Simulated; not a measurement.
## AlRuN: rattling a relaxed structure

It was reached by relaxing an invented guess, and it needn't be the stable form of this composition.

Computed with DFT PBE, scalar-relativistic, plane waves, PAW. Settings: cutoff 420 eV, Γ-centred mesh 12×12×4 on the computed 6-atom cell, Gaussian smearing of 0.10 eV; no spin polarisation.

The cell below (6 atoms, space group P3m1 (No. 156)) is relaxed within its symmetry.

```yaml
crystal:
  lattice:
    - [2.96503, 0.00000, 0.00000]
    - [-1.48252, 2.56779, 0.00000]
    - [0.00000, 0.00000, 9.51963]
  atoms:
    - { symbol: Al, position: [0.33333, 0.66667, 0.72475] }
    - { symbol: Al, position: [0.66667, 0.33333, 0.44687] }
    - { symbol: Ru, position: [0.00000, 0.00000, 0.00651] }
    - { symbol: Ru, position: [0.33333, 0.66667, 0.21017] }
    - { symbol: N, position: [0.00000, 0.00000, 0.79094] }
    - { symbol: N, position: [0.33333, 0.66667, 0.52277] }
```

For the test a repeat of it with 12 atoms (edges 2.97, 5.14, 9.52 Å) was strained at random (σ = 1.5 % a component), the atoms were moved at random (σ = 0.05 Å), and all was relaxed again on a coarse 8×4×4 mesh (in the run’s order of axes) with 0.20 eV smearing, with no symmetry imposed.

**Question.** What happens?

**Answer.** It doesn't return. The energy falls by 9 meV/atom on that mesh, the volume changes by 0.8 %, and the end has space group Pm (No. 6) at a loose tolerance. Relaxed again on a 6×10×4 mesh with 0.10 eV smearing, the new structure lies 10 meV/atom below the first (mesh in the axes of the run's cell; the cell below is made exact in the group named). Space group Pm (No. 6), monoclinic, a = 5.186 Å, b = 2.976 Å, c = 9.455 Å, β = 90.7°. Al on its first site is surrounded by 4 N at 1.83–1.93 Å, 9 Al at 2.98–3.18 Å and 3 Ru at 3.21 Å; Al on its second site is surrounded by 4 N at 1.83–1.92 Å, 9 Al at 2.98–3.15 Å and 3 Ru at 3.14 Å; Ru on its first site has 1 N at 2.05 Å, 3 Ru at 2.52–2.61 Å, 2 Ru at 2.77 Å and 2 Ru at 2.98 Å; N on its first site has 3 Al at 1.83 Å and 1 Ru at 2.05 Å; 8 more sites not described.

```
Al Ru N
1.0
     5.18649    0.00000    0.00000
     0.00000    2.97639    0.00000
    -0.11518    0.00000    9.45406
Al Ru N
4 4 4
Direct
  0.83147 0.00000 0.27216
  0.32933 0.50000 0.27698
  0.67032 0.50000 0.55109
  0.16725 0.00000 0.55556
  0.46853 0.00000 0.99509
  0.01789 0.50000 0.99005
  0.81024 0.00000 0.79410
  0.37596 0.50000 0.78508
  0.49495 0.00000 0.21173
  0.99800 0.50000 0.20730
  0.83658 0.00000 0.47671
  0.33281 0.50000 0.48015
```

Wall time of the runs, where recorded: PBE single point (12 atoms), 26 s; PBE cell relaxation (3 runs, 6 to 12 atoms), 44 s to 6.4 min each. They ran on one thread of Intel Xeon Platinum 8375C (Ice Lake). Launch command: `dft run input.yaml --threads 1 --pin off --max-ram 2560MiB --backend cpu --events-out ev --progress --plain --runs-dir out`. Each time covers all that its run computed. The hosts were shared with other jobs. The program was a development build.
